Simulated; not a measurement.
FeCl3 (ReO3-type structure)

Computed with an electronic-structure code (plane waves, PAW, 420 eV cutoff): PBE+U (U_eff = 4 eV on Fe 3d), scalar-relativistic, collinear spin, Γ-centred 6×6×3 mesh, 0.05 eV Gaussian smearing. The datasets are the program's generated set soft_2.

```
CELL_PARAMETERS angstrom
4.79155 0.00000 4.79155
0.00000 4.79155 4.79155
0.00000 0.00000 9.58309
ATOMIC_POSITIONS crystal
Fe 0.00000 0.00000 0.00000
Cl 0.50000 0.00000 0.75000
Cl 0.00000 0.00000 0.25000
Cl 0.00000 0.50000 0.75000
Fe 0.00000 0.00000 0.50000
Cl 0.50000 0.00000 0.25000
Cl 0.00000 0.00000 0.75000
Cl 0.00000 0.50000 0.25000
```

This is a trial structure; measured cells of the compound in the Crystallography Open Database are in space group R-3. The ideal cubic cell shuts out tilts of the octahedra, which such structures often take.

Magnetic state: antiferromagnetic, site spin moments Fe 3.86, -3.86 μB.

The geometry was relaxed with PBE+U and stays fixed; the gap of the first row includes a band path, the others are on their meshes. A negative pressure means that the level wants a smaller cell.

```
                                                                              level  k-mesh  gap (eV)  P (GPa)  largest spin moment (μB)
                                                      PBE+U (U_eff = 4 eV on Fe 3d)   6×6×3      0.53      0.0                      3.86
PBE+U (U_eff = 4 eV on Fe 3d) with spin–orbit coupling, moments started along [001]   6×6×3      0.50      0.0                      3.71
                                                      PBE+U (U_eff = 2 eV on Fe 3d)   6×6×3      0.73     -0.5                      3.76
                                                      PBE+U (U_eff = 5 eV on Fe 3d)   6×6×3      0.43      0.2                      3.90
                                                                              HSE06   4×4×4      1.97     -1.5                      4.04
```

Give the gap, the largest spin moment and the pressure for PBE+U (U_eff = 3 eV on Fe 3d) (6×6×3).

Gap 0.63 eV, pressure -0.2 GPa, largest spin moment 3.81 μB.

**Why the levels differ.**

To first order a pressure P at this geometry moves the equilibrium volume by ΔV/V ≈ P/B0, with B0 = 44 GPa from PBE+U's equation of state: PBE+U (U_eff = 5 eV on Fe 3d) 0.24/44.2 = +0.6 %, about 27.7 Å³/atom; PBE+U (U_eff = 3 eV on Fe 3d) −0.23/44.2 = −0.5 %, about 27.4 Å³/atom; PBE+U (U_eff = 2 eV on Fe 3d) −0.47/44.2 = −1.1 %, about 27.2 Å³/atom; HSE06 −1.52/44.2 = −3.4 %, about 26.6 Å³/atom (from 27.50). These are estimates, not relaxations.

From U = 2 to 5 eV on Fe the pressure goes from -0.5 to 0.2 GPa, the gap on the mesh from 0.73 eV to 0.43 eV, and the largest spin moment goes from 3.76 to 3.90 μB. A larger U localises the open shell and takes it out of the bonding, so the cell wants to grow.

Spin–orbit coupling leaves the gap on the mesh nearly as it is, so the states at the edges carry little orbital momentum on heavy atoms, or both edges shift alike.

Site moments are integrated over atomic spheres, and over Gaussian weights of 0.5 Å with spin–orbit coupling, which catches less, so rows with and without it don't compare exactly; the coupling itself also lowers spin moments.

Open d and f shells can converge to several self-consistent states; this is the one that the run reached.

The hybrid's mesh is coarser. The hybrid's pressure is less tightly converged. Pressures are a third of the stress tensor's trace.

Time and hardware: 13 of the runs behind this (inputs of 8 atoms) took 13 s to 6.9 min of wall time each (median 20 s), on 2 threads of Arm Neoverse V1. Among them: PBE+U single point (3 runs), 13 to 15 s each; PBE+U relaxation (7 runs), 13 to 23 s each; PBE+U single point with spin-orbit coupling, 2 min; HSE06 single point, 6.9 min. Launch command: `dft run input.yaml --threads 2 --pin off --max-ram 2662MiB --backend cpu --events-out ev --progress --plain --runs-dir out`. This isn't a like-for-like benchmark. The hosts were shared, so the times are rough. The program was a development build.
